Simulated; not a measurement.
Level of theory: DFT PBE, scalar-relativistic, plane waves, PAW. All cells share a 420 eV cutoff and Γ-centred k meshes spaced at most about 0.3 Å⁻¹ (about 0.25 or finer for metals, 2π included). No spin polarisation.

Temperature and zero-point effects are left out.

Two forms of Ca2ZrN3 were relaxed alike.

A.

```
Ca Zr N
1.0
     3.22181   -1.72001    0.00000
     3.22181    1.72001    0.00000
    -0.87880    0.00000    8.84680
Ca Zr N
2 1 3
Direct
  0.20021 0.20021 0.65050
  0.89947 0.89947 0.30965
  0.55655 0.55655 0.00417
  0.62096 0.62096 0.43246
  0.24162 0.24162 0.08155
  0.47583 0.47583 0.52167
```

B.

```
Ca Zr N
1.0
     3.35159    0.00000    0.00000
    -1.67580    2.90257    0.00000
     0.00000    0.00000    8.66546
Ca Zr N
2 1 3
Direct
  0.33333 0.66667 0.82891
  0.66667 0.33333 0.17109
  0.00000 0.00000 0.50000
  0.00000 0.00000 0.00000
  0.33333 0.66667 0.36374
  0.66667 0.33333 0.63626
```

Task: Which would you expect to be lower, and how large is the difference?

Result: B is lower, by 0.38 eV/atom. A has space group Cm (No. 8), 16.3 Å³/atom and no gap on its mesh; B has Ca and Zr ordered on rock salt sites, space group P-3m1 (No. 164), 14.0 Å³/atom and no gap. Counting N atoms around Ca and Zr (those within 1.25 times the shortest such distance or 1.15 times the sum of covalent radii; a plus sign parts nearer from farther groups; a slash parts the counts of unlike sites), A has Ca 1+4/1+6, Zr 3 and B has Ca 6, Zr 6. A holds N–N pairs (shortest 1.28 Å); in B the shortest N–N distance is 3.05 Å. The denser one is the lower, and pressure would at first widen the difference. Origin: A, invented, then shaken at random and relaxed again; B, invented.

A magnetic state wasn't ruled out in cells without spin, among them Cm, P-3m1. Cells relaxed within their symmetry can be saddle points.
